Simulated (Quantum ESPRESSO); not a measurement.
# SiC (Moissanite 3C): zone-centre phonons, part 2 of 5

Aim: the zone-centre modes of SiC (Moissanite 3C).

Quantum ESPRESSO 7.5; DFT PBE, scalar-relativistic, plane waves, GBRV ultrasoft pseudopotentials.

So far. Step 2 (A first look): A gap of 1.4 eV opens on this mesh, so the crystal is taken as an insulator; the start stands at 3.1 GPa. Step 4 (Ground state): The cell stands at 0.059 GPa, close enough for phonons.

## Step 5: Zone-centre response

At q = 0 one unit cell holds all displacements; symmetry groups them into irreducible representations that are solved one by one. The response to a field gives ε∞ and the Born charges, which polar modes need.

The input, ph.in:

```
phonons
&INPUTPH
  prefix = 'x'
  outdir = './tmp'
  fildyn = 'g.dyn'
  tr2_ph = 1.0d-18
  epsil  = .true.
/
0.000000000000 0.000000000000 0.000000000000
```

Run with:

```sh
$ OMP_NUM_THREADS=1 mpirun -n 4 ph.x -nk 4 -in ph.in > ph.out
```

The log of the run:

```text
[banners, grids, parts of the stress and lines that vanish by symmetry left out]
[banner, memory and clock lines left out]
Program PHONON v.7.5

     ./tmp/x.save/

     IMPORTANT: XC functional enforced from input :
     Exchange-correlation= PBE
                           (   1   4   3   4   0   0   0)
     Any further DFT definition will be discarded
     Please, verify this is what you really want

     G-vector sticks info

     Reading collected, re-writing distributed wavefunctions in ./tmp/

     Number and degeneracy of irreps per q-point
       N         xq(1)         xq(2)         xq(3)   N irreps
       1   0.000000000   0.000000000   0.000000000       2
        3   3

     Calculation of q =    0.0000000   0.0000000   0.0000000

     phonons

     bravais-lattice index     =            2
     lattice parameter (alat)  =       8.2738  a.u.
     unit-cell volume          =     141.5973 (a.u.)^3
     number of atoms/cell      =            2
     number of atomic types    =            2
     kinetic-energy cut-off    =      55.0000  Ry
     charge density cut-off    =     440.0000  Ry
     convergence threshold     =      1.0E-18
     beta                      =       0.7000
     number of iterations used =            4
     Exchange-correlation= PBE
                           (   1   4   3   4   0   0   0)

     celldm(1)=    8.27380  celldm(2)=    0.00000  celldm(3)=    0.00000
     celldm(4)=    0.00000  celldm(5)=    0.00000  celldm(6)=    0.00000

     crystal axes: (cart. coord. in units of alat)
               a(1) = ( -0.5000  0.0000  0.5000 )
               a(2) = (  0.0000  0.5000  0.5000 )
               a(3) = ( -0.5000  0.5000  0.0000 )

     reciprocal axes: (cart. coord. in units 2 pi/alat)
               b(1) = ( -1.0000 -1.0000  1.0000 )
               b(2) = (  1.0000  1.0000  1.0000 )
               b(3) = ( -1.0000  1.0000 -1.0000 )

     Atoms inside the unit cell:

     Cartesian axes

     site n.  atom      mass           positions (alat units)
        1  Si     28.0850   tau(    1) = (    0.00000    0.00000    0.00000  )
        2  C      12.0110   tau(    2) = (   -0.25000    0.25000    0.25000  )

     Computing dynamical matrix for
                    q = (   0.0000000   0.0000000   0.0000000 )

     25 Sym.Ops. (with q -> -q+G )

     G cutoff =  762.9620  (  22123 G-vectors)     FFT grid: ( 40, 40, 40)
     G cutoff =  381.4810  (   7799 G-vectors)  smooth grid: ( 27, 27, 27)
     number of k points=    72
                       cart. coord. in units 2pi/alat
        k(    1) = (   0.0000000   0.0000000   0.0000000), wk =   0.0011574
        k(    2) = (  -0.0833333   0.0833333  -0.0833333), wk =   0.0092593
        k(    3) = (  -0.1666667   0.1666667  -0.1666667), wk =   0.0092593
        [... further k-points left out ...]

     PseudoPot. # 1 for Si read from file:
     ./pseudo/Si.upf
     Pseudo is Ultrasoft + core correction, Zval =  4.0
     Using radial grid of  899 points,  6 beta functions with:
                l(1) =   0
                l(2) =   0
                l(3) =   1
                l(4) =   1
                l(5) =   2
                l(6) =   2
     Q(r) pseudized with  8 coefficients,  rinner =    0.900   0.900   0.900
                                                       0.900   0.900

     PseudoPot. # 2 for C  read from file:
     ./pseudo/C.upf
     Pseudo is Ultrasoft + core correction, Zval =  4.0
     Using radial grid of  721 points,  4 beta functions with:
                l(1) =   0
                l(2) =   0
                l(3) =   1
                l(4) =   1
     Q(r) pseudized with  8 coefficients,  rinner =    1.100   1.100   1.100

     Mode symmetry, T_d (-43m)  point group:

     Electric field:
     Dielectric constant
     Born effective charges as d Force / d E

     Atomic displacements:
     There are    2 irreducible representations

     Representation     1      3 modes -  To be done

     Representation     2      3 modes -  To be done

     Alpha used in Ewald sum =   2.8000

     Electric Fields Calculation

      iter #   1   av.it.:   5.3
      thresh= 1.000E-02 alpha_mix =  0.700 |ddv_scf|^2 =  2.506E-08

      iter #   2   av.it.:  11.0
      thresh= 1.583E-05 alpha_mix =  0.700 |ddv_scf|^2 =  6.251E-10

      iter #   3   av.it.:  10.7
      thresh= 2.500E-06 alpha_mix =  0.700 |ddv_scf|^2 =  5.965E-11

      iter #   4   av.it.:  10.3
      thresh= 7.723E-07 alpha_mix =  0.700 |ddv_scf|^2 =  3.908E-13

      iter #   5   av.it.:  10.6
      thresh= 6.252E-08 alpha_mix =  0.700 |ddv_scf|^2 =  3.454E-15

      iter #   6   av.it.:  10.7
      thresh= 5.877E-09 alpha_mix =  0.700 |ddv_scf|^2 =  5.315E-17

      iter #   7   av.it.:  10.6
      thresh= 7.291E-10 alpha_mix =  0.700 |ddv_scf|^2 =  8.788E-19

     End of electric fields calculation

          Dielectric constant in cartesian axis

          (       6.988379714       0.000000000      -0.000000000 )
          (       0.000000000       6.988379714       0.000000000 )
          (       0.000000000       0.000000000       6.988379714 )

          Effective charges (d Force / dE) in cartesian axis without acoustic sum rule applied (asr)

           atom    1  Si    Mean Z*:        2.70773
      Ex  (        2.70773       -0.00000        0.00000 )
      Ey  (       -0.00000        2.70773        0.00000 )
      Ez  (       -0.00000        0.00000        2.70773 )
           atom    2  C     Mean Z*:       -2.70917
      Ex  (       -2.70917        0.00000       -0.00000 )
      Ey  (        0.00000       -2.70917        0.00000 )
      Ez  (       -0.00000        0.00000       -2.70917 )

          Effective charges Sum: Mean:       -0.00143
             -0.00143        0.00000       -0.00000
              0.00000       -0.00143        0.00000
             -0.00000        0.00000       -0.00143

          Effective charges (d Force / dE) in cartesian axis with asr applied:
           atom    1  Si    Mean Z*:        2.70845
      E*x (        2.70845       -0.00000        0.00000 )
      E*y (       -0.00000        2.70845        0.00000 )
      E*z (        0.00000        0.00000        2.70845 )
           atom    2  C     Mean Z*:       -2.70845
      E*x (       -2.70845        0.00000       -0.00000 )
      E*y (        0.00000       -2.70845       -0.00000 )
      E*z (       -0.00000       -0.00000       -2.70845 )

     Representation #   1 modes #   1   2   3

     Self-consistent Calculation

      iter #   1   av.it.:   5.7
      thresh= 1.000E-02 alpha_mix =  0.700 |ddv_scf|^2 =  1.560E-07

      iter #   2   av.it.:  11.1
      thresh= 3.950E-05 alpha_mix =  0.700 |ddv_scf|^2 =  1.171E-09

      iter #   3   av.it.:  11.2
      thresh= 3.422E-06 alpha_mix =  0.700 |ddv_scf|^2 =  5.087E-12

      iter #   4   av.it.:  11.1
      thresh= 2.255E-07 alpha_mix =  0.700 |ddv_scf|^2 =  7.971E-14

      iter #   5   av.it.:  10.6
      thresh= 2.823E-08 alpha_mix =  0.700 |ddv_scf|^2 =  9.670E-16

      iter #   6   av.it.:  10.8
      thresh= 3.110E-09 alpha_mix =  0.700 |ddv_scf|^2 =  7.112E-18

      iter #   7   av.it.:  10.1
      thresh= 2.667E-10 alpha_mix =  0.700 |ddv_scf|^2 =  4.486E-19

     End of self-consistent calculation

     Convergence has been achieved

     Representation #   2 modes #   4   5   6

     Self-consistent Calculation

      iter #   1   av.it.:   5.1
      thresh= 1.000E-02 alpha_mix =  0.700 |ddv_scf|^2 =  1.140E-08

      iter #   2   av.it.:  11.1
      thresh= 1.068E-05 alpha_mix =  0.700 |ddv_scf|^2 =  9.169E-10

      iter #   3   av.it.:  10.6
      thresh= 3.028E-06 alpha_mix =  0.700 |ddv_scf|^2 =  7.472E-12

      iter #   4   av.it.:  10.9
      thresh= 2.733E-07 alpha_mix =  0.700 |ddv_scf|^2 =  1.221E-13

      iter #   5   av.it.:  10.9
      thresh= 3.494E-08 alpha_mix =  0.700 |ddv_scf|^2 =  4.253E-15

      iter #   6   av.it.:  10.9
      thresh= 6.522E-09 alpha_mix =  0.700 |ddv_scf|^2 =  1.804E-17

      iter #   7   av.it.:  10.7
      thresh= 4.247E-10 alpha_mix =  0.700 |ddv_scf|^2 =  7.140E-19

     End of self-consistent calculation

     Convergence has been achieved

     Number of q in the star =    1
     List of q in the star:
          1   0.000000000   0.000000000   0.000000000

          Dielectric constant in cartesian axis

          (       6.988379714       0.000000000      -0.000000000 )
          (       0.000000000       6.988379714       0.000000000 )
          (       0.000000000       0.000000000       6.988379714 )

          Effective charges (d Force / dE) in cartesian axis without acoustic sum rule applied (asr)

           atom    1  Si    Mean Z*:        2.70773
      Ex  (        2.70773       -0.00000        0.00000 )
      Ey  (       -0.00000        2.70773        0.00000 )
      Ez  (       -0.00000        0.00000        2.70773 )
           atom    2  C     Mean Z*:       -2.70917
      Ex  (       -2.70917        0.00000       -0.00000 )
      Ey  (        0.00000       -2.70917        0.00000 )
      Ez  (       -0.00000        0.00000       -2.70917 )

          Effective charges Sum: Mean:       -0.00143
             -0.00143        0.00000       -0.00000
              0.00000       -0.00143        0.00000
             -0.00000        0.00000       -0.00143

          Effective charges (d Force / dE) in cartesian axis with asr applied:
           atom    1  Si    Mean Z*:        2.70845
      E*x (        2.70845       -0.00000        0.00000 )
      E*y (       -0.00000        2.70845        0.00000 )
      E*z (        0.00000        0.00000        2.70845 )
           atom    2  C     Mean Z*:       -2.70845
      E*x (       -2.70845        0.00000       -0.00000 )
      E*y (        0.00000       -2.70845       -0.00000 )
      E*z (       -0.00000       -0.00000       -2.70845 )

     Diagonalizing the dynamical matrix

     q = (    0.000000000   0.000000000   0.000000000 )

 **************************************************************************
     freq (    1) =       0.018272 [THz] =       0.609492 [cm-1]
     freq (    2) =       0.018272 [THz] =       0.609492 [cm-1]
     freq (    3) =       0.018272 [THz] =       0.609492 [cm-1]
     freq (    4) =      23.268305 [THz] =     776.147126 [cm-1]
     freq (    5) =      23.268305 [THz] =     776.147126 [cm-1]
     freq (    6) =      23.268305 [THz] =     776.147126 [cm-1]
 **************************************************************************

     Mode symmetry, T_d (-43m)  point group:

     freq (   1-   3) =          0.6  [cm-1]   --> T_2  G_15 P_4   I+R
     freq (   4-   6) =        776.1  [cm-1]   --> T_2  G_15 P_4   I+R
```

It took 42 s on 4 MPI ranks of Arm Neoverse V1, shared host; 2.8 min of CPU time.

Read from the output:

```
miss of the charge sum rule                                       : 0.001440 e
largest acoustic frequency at the zone centre before the sum rule : 0.61 cm⁻¹
highest optical zone-centre mode (no LO-TO term)                  : 776.1 cm⁻¹
lowest optical zone-centre mode                                   : 776.1 cm⁻¹
mean high-frequency dielectric constant                           : 6.988
largest Born charge in size (third of the trace)                  : 2.709 e
```

Born charge (rows field, columns displacement), before the sum rule (e), principal values of the symmetric part by kind of site:

```
atom  atoms with these values    low  middle   high   mean
 Si1                        1   2.71    2.71   2.71   2.71
  C2                        1  -2.71   -2.71  -2.71  -2.71
```

In full for Si1:

```
2.71 0.00 0.00
0.00 2.71 0.00
0.00 0.00 2.71
```

High-frequency dielectric tensor:

```
6.99 0.00 0.00
0.00 6.99 0.00
0.00 0.00 6.99
```

The acoustic modes at Γ come out as far as 0.6 cm⁻¹ from zero, where they should vanish, a small numerical error; the Born charges miss their sum rule by 0.0014 e, which is good.

## Step 6: Zone-centre analysis

A rigid shift of the crystal must cost nothing, but grids and finite bases break this; the acoustic sum rule is imposed before the matrix is diagonalised again. With Born charges the intensities follow, and the static dielectric tensor.

The input, dynmat.in:

```
&INPUT
  fildyn = 'g.dyn'
  asr    = 'simple'
  fileig = 'dynmat.eig'
  lperm  = .true.
/
```

Run with:

```sh
$ dynmat.x -in dynmat.in > dynmat.out
```

The log of the run:

```text
[banner, memory and clock lines left out]
Program DYNMAT v.7.5

     Reading Dynamical Matrix from file g.dyn
     ...Force constants read
     ...epsilon and Z* read
     A direction for q was not specified:TO-LO splitting will be absent

     Polarizability (A^3 units)
     multiply by 0.333764 for Clausius-Mossotti correction
         9.999030    0.000000    0.000000
         0.000000    9.999030    0.000000
        -0.000000    0.000000    9.999030

     IR activities are in (D/A)^2/amu units

# mode   [cm-1]    [THz]      IR
    1      0.00    0.0000    0.0000
    2      0.00    0.0000    0.0000
    3      0.00    0.0000    0.0000
    4    776.15   23.2683   20.1167
    5    776.15   23.2683   20.1167
    6    776.15   23.2683   20.1167

Electronic dielectric permittivity tensor (relative, adimensional)
         6.988380    0.000000    0.000000
         0.000000    6.988380    0.000000
        -0.000000    0.000000    6.988380

 ... with zone-center polar mode contributions
        10.382790    0.000000    0.000000
         0.000000   10.382790    0.000000
         0.000000    0.000000   10.382790
```

Wall time 0.46 s (1 thread).

Numbers from this step:

```yaml
mean_static_dielectric_constant: 10.38
```

Unit eigenvectors of the mass-weighted matrix after the sum rule; no LO-TO term. Modes at Γ, with each element's share of the kinetic energy:

```
mode  frequency (cm⁻¹)  symmetry  Si %  C %
   1               0.0  acoustic    70   30
   2               0.0  acoustic    70   30
   3               0.0  acoustic    70   30
   4             776.2        T2    30   70
   5             776.2        T2    30   70
   6             776.2        T2    30   70
```

Displacements in mode 5 (776.2 cm⁻¹), the largest set to 1:
```
Si1  0.00  0.00 -0.43
C2   0.00  0.00  1.00
```

Degenerate modes summed, no LO-TO term. Infrared lines, with heights relative to the strongest:

```
position (cm⁻¹)  lines merged  label  IR intensity, relative
            776             3     T2                     100
```

Static dielectric tensor (ions relaxed, fixed cell):

```
10.38  0.00  0.00
 0.00 10.38  0.00
 0.00  0.00 10.38
```

The rule moves no optical mode by more than 0.1 cm⁻¹.

(Continued in part 3 of 5.)

[Host names and launcher messages were left out of these logs when they were recorded.]

[Logs are printed without paths, hosts, clocks, repeated set-up lines and the standing remarks that a program may print on its own settings, such as how far it seeks lower states.]

[Hosts, paths, dates, database ids (printed as entryN), source tags and the programs' standing remarks are cut or masked in the printed files.]
